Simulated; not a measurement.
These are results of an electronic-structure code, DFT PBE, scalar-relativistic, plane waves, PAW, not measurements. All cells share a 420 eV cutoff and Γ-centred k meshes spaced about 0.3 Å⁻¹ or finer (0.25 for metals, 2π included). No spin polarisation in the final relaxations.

Temperature and zero-point effects are left out. All come from trial cells, and lower structures may exist.

Task: These unrelaxed guesses for Sb5S2 are each relaxed within their symmetry. Order them by the energy at which they end, lowest first.
A.

```
CELL_PARAMETERS angstrom
4.40000 0.00000 0.00000
0.00000 4.20000 0.00000
-0.71195 0.00000 20.38757
ATOMIC_POSITIONS crystal
Sb 0.23000 0.25000 0.43000
Sb 0.27000 0.25000 0.57000
Sb 0.77000 0.75000 0.57000
Sb 0.73000 0.75000 0.43000
Sb 0.72000 0.75000 0.72000
Sb 0.28000 0.25000 0.85000
Sb 0.25000 0.25000 0.00000
Sb 0.75000 0.75000 0.00000
Sb 0.28000 0.25000 0.28000
Sb 0.72000 0.75000 0.15000
S 0.78000 0.75000 0.85000
S 0.22000 0.25000 0.72000
S 0.22000 0.25000 0.15000
S 0.78000 0.75000 0.28000
```

B.

```
CELL_PARAMETERS angstrom
2.05000 1.18357 12.93333
-2.05000 1.18357 12.93333
0.00000 -2.36714 12.93333
ATOMIC_POSITIONS crystal
Sb 0.00000 0.00000 0.00000
Sb 0.42100 0.42100 0.42100
Sb 0.57900 0.57900 0.57900
Sb 0.14700 0.14700 0.14700
Sb 0.85300 0.85300 0.85300
S 0.70800 0.70800 0.70800
S 0.29200 0.29200 0.29200
```

C.

```
CELL_PARAMETERS angstrom
3.14828 1.81766 6.79007
-3.14828 1.81766 6.79007
0.00000 -3.63533 6.79007
ATOMIC_POSITIONS crystal
Sb 0.50000 0.50000 0.00000
Sb 0.00000 0.50000 0.50000
Sb 0.50000 0.00000 0.50000
Sb 0.00000 0.00000 0.00000
Sb 0.50000 0.50000 0.50000
S 0.83149 0.83149 0.83149
S 0.16851 0.16851 0.16851
```

D.

```
CELL_PARAMETERS angstrom
3.54950 -3.19212 0.00000
3.54950 3.19212 0.00000
-2.48384 0.00000 7.55463
ATOMIC_POSITIONS crystal
Sb 0.02500 0.35300 0.93400
Sb 0.64700 0.97500 0.06600
Sb 0.40900 0.77100 0.32300
Sb 0.22900 0.59100 0.67700
Sb 0.79900 0.20100 0.50000
S 0.21720 0.21720 0.26960
S 0.78280 0.78280 0.73040
```

Result: B (ends in R-3m, 0 meV/atom), A (ends in P2_1/m, 64 meV/atom), D (ends in C2, 120 meV/atom), C (ends in R-3m, 149 meV/atom).

Weakly bound directions are ill-defined at this level, which has no dispersion term (R-3m at 28.0 Å³/atom), and this can change margins and order among such cells. Spin–orbit coupling, which can matter for Sb, is left out. In R-3m at 28.0 Å³/atom, C2, R-3m at 28.4 Å³/atom an odd number of electrons in the primitive cell allows no gap without spin; a larger cell or a magnetic state could open one. Cells relaxed within their symmetry can be saddle points. Some candidate types were left out of the draw beforehand, so a known form may be missing.

Cost: 8 of the runs behind this (PBE cell relaxation; inputs of 7 to 14 atoms) took 64 s to 18 min of wall time each (median 4.3 min), on one thread of Arm Neoverse V1. Launch command: `dft run input.yaml --threads 1 --pin off --max-ram 2560MiB --backend cpu --events-out ev --progress --plain --runs-dir out`. The hosts were shared with other jobs. The program was a development build.
